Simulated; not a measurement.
**Relaxing an invented AlMoW3 structure**

These are results of an electronic-structure code, DFT PBE, scalar-relativistic, plane waves, PAW, not measurements. Cutoff 420 eV, Gaussian smearing, Γ-centred meshes. Cell and atoms relax first on a coarse mesh, the cell is then made exact in the group found at 0.06 to 0.08 Å, and last on a converged mesh; the steps can't lower the symmetry of their start. No spin polarisation.

The guess for AlMoW3 was proposed by analogy with related compounds (I4mm, No. 107). Its size is a guess.

```
CELL_PARAMETERS angstrom
-1.59750 1.59750 7.98750
1.59750 -1.59750 7.98750
1.59750 1.59750 -7.98750
ATOMIC_POSITIONS crystal
Al 0.00000 0.00000 0.00000
Mo 0.20000 0.20000 0.00000
W 0.60000 0.60000 0.00000
W 0.40000 0.40000 0.00000
W 0.80000 0.80000 0.00000
```

Formation energies are uncorrected and refer to the elements' standard structures at the same level.

Problem. Where does the relaxation end?

Solution. The symmetry stays I4mm (No. 107). The volume per atom shrinks by 2.9 %, from 16.3 to 15.8 Å³. The shortest distance goes from 2.77 Å (Al–W, Mo–W and W–W) to 2.69 Å (Mo–W). Conventional cell: a = 3.234 Å, c = 15.147 Å. Al is surrounded by 8 W at 2.76 Å, 1 Mo at 2.95 Å, 1 W at 2.96 Å and 4 Al at 3.23 Å; Mo has 8 W at 2.69–2.82 Å, 1 Al at 2.95 Å, 1 W at 3.08 Å and 4 Mo at 3.23 Å; W on its first site is surrounded by 4 Mo at 2.69 Å, 4 Al at 2.76 Å and 6 W at 3.07–3.23 Å; W on its second site has 4 W at 2.69 Å, 4 Al at 2.76 Å, 5 W at 3.08–3.23 Å and 1 Mo at 3.08 Å; W on its third site has 4 W at 2.69 Å, 4 Mo at 2.82 Å, 1 Al at 2.96 Å, 1 W at 3.07 Å and 4 W at 3.23 Å.

```
Al Mo W
1.0
    -1.61692    1.61692    7.57374
     1.61692   -1.61692    7.57374
     1.61692    1.61692   -7.57374
Al Mo W
1 1 3
Direct
  0.00001 0.00001 0.00000
  0.19507 0.19507 0.00000
  0.60184 0.60184 0.00000
  0.39857 0.39857 0.00000
  0.80452 0.80452 0.00000
```

Problem. Give its energy and gap.

Solution. The formation energy is +0.07 eV/atom. The gap on the 14×14×14 mesh of the 5-atom cell is 0 eV (a metal).

The separate elements lie lower, so it is unstable against them.

The last run used Gaussian smearing of 0.10 eV. Spin–orbit coupling, which can matter for W, is left out. A structure relaxed within its symmetry needn't be a true minimum. Another cell of the same search, in R3m, lies 109 meV/atom lower, so this cell isn't the stable form at this level.

Wall time of the runs with 5 atoms in the input, where recorded: PBE single point, 71 s; PBE cell relaxation (3 runs), 60 s to 5.4 min each. They ran on one thread of Intel Xeon Platinum 8259CL (Skylake/Cascade Lake). Launch command: `dft run input.yaml --threads 1 --pin off --max-ram 2560MiB --backend cpu --events-out ev --progress --plain --runs-dir out`. This isn't a like-for-like benchmark. The hosts were shared, so the times are rough. The program was a development build.
